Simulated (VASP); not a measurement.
# ZnCdS2 (I-42d) in VASP: further runs, part 2 of 2

VASP 6.6.1. Earlier steps stand in the parts before.

**4. Relaxation of cell and atoms, PBE**

This run uses another cell than the first one, of 23.02 Å³/atom, 1.003 times its volume.

Contents of INCAR:

```
SYSTEM = ZnCdS2
PREC     = Accurate       ! precision mode
ENCUT    = 520            ! plane-wave cutoff, eV
EDIFF    = 1E-7           ! SCF threshold, eV
ISMEAR   = 0              ! smearing method
SIGMA    = 0.03           ! smearing width, eV
LREAL    = .FALSE.        ! projectors in reciprocal space
LASPH    = .TRUE.         ! aspherical terms in the spheres
NELM     = 120            ! most SCF steps
ALGO     = Normal         ! electronic algorithm
ISIF     = 3              ! what is computed and relaxed
LWAVE    = .FALSE.        ! write WAVECAR
LCHARG   = .FALSE.        ! write CHGCAR
GGA      = PE             ! functional
IBRION   = 2              ! ionic algorithm
NSW      = 60             ! ionic steps
EDIFFG   = -0.005         ! ionic threshold
POTIM    = 0.3            ! step
KPAR     = 8
```

Contents of KPOINTS:

```
regular mesh
0
G
  6 4 4
  0 0 0
```

Contents of POSCAR:

```
ZnCdS2                                  
1.0
    3.9990150711      0.0000000000      0.0000000000
    0.0000000000      6.9964535274      0.0000000000
    0.0000000000      0.0000000000      6.5812787604
  Zn              Cd              S             
     2     2     4
Direct
     0.0000000000000000    0.8389722223801257    0.4981766125679122
     0.0000000000000000    0.1610277776198741    0.9981766125679122
     0.5000000000000000    0.3295192494725792    0.5020514171201942
     0.5000000000000000    0.6704807505274207    0.0020514171201938
     0.0000000000000000    0.1485298966127838    0.3575707244308564
     0.5000000000000000    0.6815072661347417    0.3919730658810298
     0.0000000000000000    0.8514701033872163    0.8575707244308565
     0.5000000000000000    0.3184927338652583    0.8919730658810300
```

Run with:

```sh
$ cat potpaw_PBE.64/Zn/POTCAR potpaw_PBE.64/Cd/POTCAR potpaw_PBE.64/S/POTCAR > POTCAR
$ mpirun -np 8 vasp_std > vasp.out
```

Run time: 77 s. Hardware: 8 MPI ranks of AMD EPYC 9R45 (Zen 5), shared host; peak memory 0.47 GiB.

Results (log left out):

| Item | Value |
| --- | --- |
| Free energy | -25.9018 eV |
| Relaxed volume | 23.03 Å³/atom |
| Relaxed cell | a = 3.999 Å, b = 6.999 Å, c = 6.583 Å, α = 90.00°, β = 90.00°, γ = 90.00° |
| Space group after relaxing (to 0.05 Å) | Pmc2_1 (No. 26) |
| Energy gained by relaxing | 0.0 meV/atom |
| Ionic steps | 5 |
| Pressure after relaxing | 0.0 GPa |
| Largest force after relaxing | 0.004 eV/Å |
| Band gap on the k mesh | 1.42 eV, direct |

Forces on the atoms (eV/Å):
```
Zn   0.000  0.000  0.002
Zn   0.000  0.000  0.002
Cd   0.000 -0.004 -0.002
Cd   0.000  0.004 -0.002
S    0.000 -0.004  0.000
S    0.000 -0.002  0.000
S    0.000  0.004  0.000
S    0.000  0.002  0.000
```

Final structure:
```xyz
8
Lattice="3.9994 0.0000 0.0000 0.0000 6.9992 0.0000 0.0000 0.0000 6.5830" Properties=species:S:1:pos:R:3 pbc="T T T"
Zn    0.0000    5.8722    3.2797
Zn    0.0000    1.1271    6.5712
Cd    1.9997    2.3057    3.3047
Cd    1.9997    4.6935    0.0132
S     0.0000    1.0393    2.3540
S     1.9997    4.7701    2.5803
S     0.0000    5.9600    5.6454
S     1.9997    2.2292    5.8718
```

Levels at points of the mesh, in eV from the valence-band top:
| k point | band 33 | band 34 | band 35 | band 36 | band 37 | band 38 | band 39 | band 40 |
| --- | --- | --- | --- | --- | --- | --- | --- | --- |
| (0.00, 0.00, 0.00) | -0.53 | -0.11 | -0.06 | 0.00 | 1.42 | 2.81 | 3.77 | 3.83 |
| (0.50, 0.00, 0.00) | -1.53 | -1.37 | -1.31 | -1.28 | 4.39 | 4.53 | 4.73 | 4.84 |
| (0.00, 0.50, 0.00) | -0.62 | -0.58 | -0.39 | -0.32 | 3.19 | 3.21 | 3.91 | 4.05 |
| (0.50, 0.50, 0.00) | -1.41 | -1.35 | -0.81 | -0.77 | 3.51 | 3.58 | 3.85 | 4.06 |
| (0.00, 0.00, 0.50) | -0.47 | -0.47 | -0.36 | -0.36 | 2.90 | 2.90 | 3.56 | 3.56 |
| (0.50, 0.00, 0.50) | -1.44 | -1.44 | -1.08 | -1.08 | 4.14 | 4.14 | 4.27 | 4.27 |
| (0.00, 0.50, 0.50) | -1.20 | -1.20 | -0.68 | -0.68 | 3.60 | 3.60 | 4.25 | 4.25 |
| (0.50, 0.50, 0.50) | -1.38 | -1.38 | -1.25 | -1.25 | 3.37 | 3.37 | 3.48 | 3.48 |

As with any semilocal functional, this PBE gap is likely too small.

**5. Relaxation of cell and atoms, PBE**

Edit INCAR of step 4 so:

```diff
@@ -3,3 +3,3 @@
 ENCUT    = 520            ! plane-wave cutoff, eV
-EDIFF    = 1E-7           ! SCF threshold, eV
+EDIFF    = 1E-6           ! SCF threshold, eV
 ISMEAR   = 0              ! smearing method
@@ -15,5 +15,4 @@
 IBRION   = 2              ! ionic algorithm
-NSW      = 60             ! ionic steps
-EDIFFG   = -0.005         ! ionic threshold
-POTIM    = 0.3            ! step
+NSW      = 90             ! ionic steps
+EDIFFG   = -0.01          ! ionic threshold
 KPAR     = 8
```

Contents of KPOINTS:

```
regular mesh
0
G
  4 4 4
  0 0 0
```

Contents of POSCAR:

```
ZnCdS2
1.0
    6.9390000000      0.0000000000      0.0000000000
    0.0000000000      8.0630000000      0.0000000000
    0.0000000000      0.0000000000      6.5610000000
Zn Cd S
4 4 8
Direct
    0.0821444000      0.1248294700      0.0000000000
    0.9178556000      0.8751705300      0.5000000000
    0.4178556000      0.6248294700      0.5000000000
    0.5821444000      0.3751705300      0.0000000000
    0.0838737600      0.6250155000      0.9996951700
    0.9161262400      0.3749845000      0.4996951700
    0.4161262400      0.1250155000      0.4996951700
    0.5838737600      0.8749845000      0.9996951700
    0.9061824500      0.3608458400      0.8901082200
    0.9276552800      0.8891851700      0.8600823000
    0.0938175500      0.6391541600      0.3901082200
    0.0723447200      0.1108148300      0.3600823000
    0.5938175500      0.8608458400      0.3901082200
    0.5723447200      0.3891851700      0.3600823000
    0.4276552800      0.6108148300      0.8600823000
    0.4061824500      0.1391541600      0.8901082200
```

Run with:

```sh
$ cat potpaw_PBE.64/Zn/POTCAR potpaw_PBE.64/Cd/POTCAR potpaw_PBE.64/S/POTCAR > POTCAR
$ mpirun -np 8 vasp_std > vasp.out
```

Run time: 13 min. Hardware: 8 MPI ranks of AMD EPYC 9R45 (Zen 5), shared host; peak memory 0.84 GiB.

It converged, with:

- Free energy: -51.9057 eV
- Relaxed volume: 22.99 Å³/atom
- Relaxed cell: a = 6.942 Å, b = 8.065 Å, c = 6.571 Å, α = 90.00°, β = 90.00°, γ = 90.00°
- Space group after relaxing (to 0.05 Å): Pna2_1 (No. 33)
- Energy gained by relaxing: 0.6 meV/atom
- Ionic steps: 15
- Pressure after relaxing: 0.0 GPa
- Largest force after relaxing: 0.006 eV/Å
- Band gap on the k mesh: 1.48 eV, direct

Forces on the atoms (eV/Å):
```
Zn   0.000 -0.002  0.000
Zn   0.000  0.002  0.000
Zn   0.000 -0.002  0.000
Zn   0.000  0.002  0.000
Cd   0.005 -0.001 -0.002
Cd  -0.005  0.001 -0.002
Cd  -0.005 -0.001 -0.002
Cd   0.005  0.001 -0.002
S    0.001 -0.005  0.004
S   -0.001 -0.002 -0.002
S   -0.001  0.005  0.004
S    0.001  0.002 -0.002
S   -0.001 -0.005  0.004
S    0.001 -0.002 -0.002
S   -0.001  0.002 -0.002
S    0.001  0.005  0.004
```

Step by step:
```tsv
step	energy change (eV)	largest force (eV/Å)	pressure (GPa)	volume (Å³)
1	0.0000	0.0778	0.14	367.08
2	-0.0024	0.0494	-0.04	368.13
3	-0.0028	0.0415	-0.15	368.80
4	-0.0048	0.0364	-0.06	368.28
5	-0.0061	0.0412	0.05	367.61
6	-0.0062	0.0437	0.09	367.33
7	-0.0079	0.0337	0.01	367.75
8	-0.0083	0.0351	-0.02	368.03
9	-0.0093	0.0125	-0.01	367.96
10	-0.0095	0.0116	0.00	367.92
11	-0.0095	0.0118	-0.01	367.92
12	-0.0096	0.0103	0.01	367.76
13	-0.0096	0.0134	0.05	367.66
14	-0.0096	0.0116	0.02	367.71
15	-0.0097	0.0062	0.00	367.91
```

Final structure:
```xyz
16
Lattice="6.9415 0.0000 0.0000 0.0000 8.0655 0.0000 0.0000 0.0000 6.5713" Properties=species:S:1:pos:R:3 pbc="T T T"
Zn    0.5410    1.0167    6.5696
Zn    6.4005    7.0488    3.2839
Zn    2.9297    5.0495    3.2839
Zn    4.0118    3.0160    6.5696
Cd    0.6049    5.0322    6.5703
Cd    6.3367    3.0333    3.2847
Cd    2.8659    0.9994    3.2847
Cd    4.0756    7.0661    6.5703
S     6.2695    2.9194    5.8534
S     6.4635    7.1647    5.6484
S     0.6721    5.1461    2.5677
S     0.4780    0.9008    2.3627
S     4.1428    6.9521    2.5677
S     3.9488    3.1319    2.3627
S     2.9927    4.9336    5.6484
S     2.7987    1.1134    5.8534
```

Levels at points of the mesh, in eV from the valence-band top:
| k point | band 68 | band 69 | band 70 | band 71 | band 72 | band 73 | band 74 | band 75 | band 76 | band 77 |
| --- | --- | --- | --- | --- | --- | --- | --- | --- | --- | --- |
| (0.00, 0.00, 0.00) | -0.73 | -0.73 | -0.06 | -0.01 | 0.00 | 1.48 | 2.85 | 3.68 | 3.70 | 4.71 |
| (0.50, 0.00, 0.00) | -0.75 | -0.50 | -0.50 | -0.39 | -0.39 | 3.15 | 3.15 | 3.66 | 3.66 | 3.92 |
| (0.00, 0.50, 0.00) | -1.23 | -0.41 | -0.41 | -0.39 | -0.39 | 3.08 | 3.08 | 4.16 | 4.16 | 4.59 |
| (0.50, 0.50, 0.00) | -0.88 | -0.77 | -0.77 | -0.69 | -0.69 | 3.77 | 3.77 | 3.81 | 3.81 | 4.52 |
| (0.00, 0.00, 0.50) | -1.09 | -0.41 | -0.41 | -0.38 | -0.38 | 3.06 | 3.06 | 3.44 | 3.44 | 4.25 |
| (0.50, 0.00, 0.50) | -1.21 | -0.90 | -0.90 | -0.90 | -0.90 | 3.46 | 3.46 | 3.46 | 3.46 | 4.01 |
| (0.00, 0.50, 0.50) | -1.00 | -0.96 | -0.96 | -0.83 | -0.83 | 3.91 | 3.91 | 4.02 | 4.02 | 4.46 |
| (0.50, 0.50, 0.50) | -1.27 | -1.09 | -1.09 | -1.07 | -1.07 | 3.91 | 3.91 | 3.93 | 3.93 | 4.37 |

**6. Overview**

```tsv
k mesh	gap on the mesh (eV)	pressure (GPa)	relaxed volume (Å³/atom)
6 × 6 × 6	1.41	0.0	22.97
6 × 4 × 4	1.42	0.0	23.03
4 × 4 × 4	1.48	0.0	22.99
```

Alike in all rows: task relaxation of cell and atoms; level PBE; potentials or basis VASP PAW PBE potentials, release 64 (Zn, Cd, S); no spin polarisation; cell relaxed; cutoff (eV) 520; smearing gaussian 0.03 eV.

Total energies depend on the potentials used, so only differences within one code and one set of settings carry meaning.
